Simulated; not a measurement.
**Energy, volume and coordination in Mg3ZnTe4**

Theory: DFT PBE, scalar-relativistic, plane waves, PAW. All cells share a 420 eV cutoff and Γ-centred k meshes spaced at most about 0.3 Å⁻¹ (about 0.25 or finer for metals, 2π included). No spin polarisation.

These are static total energies at zero pressure. Rows are sorted by volume; energies count from the lowest form computed. Coordination counts Te atoms around Mg and Zn (those within 1.25 times the shortest such distance or 1.15 times the sum of covalent radii, 1.27 where that leaves under three). The table shows 5 of 6 forms computed.

```csv
row,form,source,atoms,coordination,V (Å³/atom),gap on mesh (eV),ΔE (meV/atom)
1,P4/mmm,invented,8,"Mg 6, Zn 6",26.1,0,131
2,P-3m1,invented,8,"Mg 6, Zn 6",26.1,0.22,?
3,P-4m2,invented,8,"Mg 4, Zn 4",33.2,1.82,0
4,P-43m,invented,8,"Mg 4, Zn 4",33.2,1.81,1
5,P3m1,invented,8,"Mg 4, Zn 4",33.2,1.48,3
```

The cell of row 2:

```cif
data_structure
_symmetry_space_group_name_H-M 'P 1'
_symmetry_Int_Tables_number 1
_cell_length_a 4.2093
_cell_length_b 4.2093
_cell_length_c 13.6057
_cell_angle_alpha 90.000
_cell_angle_beta 90.000
_cell_angle_gamma 120.000
_cell_volume 208.77
loop_
_atom_site_label
_atom_site_type_symbol
_atom_site_fract_x
_atom_site_fract_y
_atom_site_fract_z
_atom_site_occupancy
Mg1 Mg 0.00000 0.00000 0.25402 1
Mg2 Mg 0.00000 0.00000 0.74598 1
Mg3 Mg 0.00000 0.00000 0.00000 1
Zn1 Zn 0.00000 0.00000 0.50000 1
Te1 Te 0.33333 0.66667 0.12693 1
Te2 Te 0.33333 0.66667 0.61835 1
Te3 Te 0.66667 0.33333 0.38165 1
Te4 Te 0.66667 0.33333 0.87307 1
```

Q: Estimate the missing energy, and say where the row ranks.

A: 116 meV/atom, which puts it above row 5 and below row 1. Counting Te atoms around Mg and Zn, row 2 has Mg 6, Zn 6 and the lowest form (row 3) has Mg 4, Zn 4.

An observed structure of this formula, if there is one, may be missing.

Spin–orbit coupling, which can matter for Te, is left out. Kohn–Sham gaps at this level usually fall short of measured ones. The missing spin–orbit coupling can work the other way here. Cells relaxed within their symmetry can be saddle points. Some candidate types were left out of the draw beforehand, so a known form may be missing.
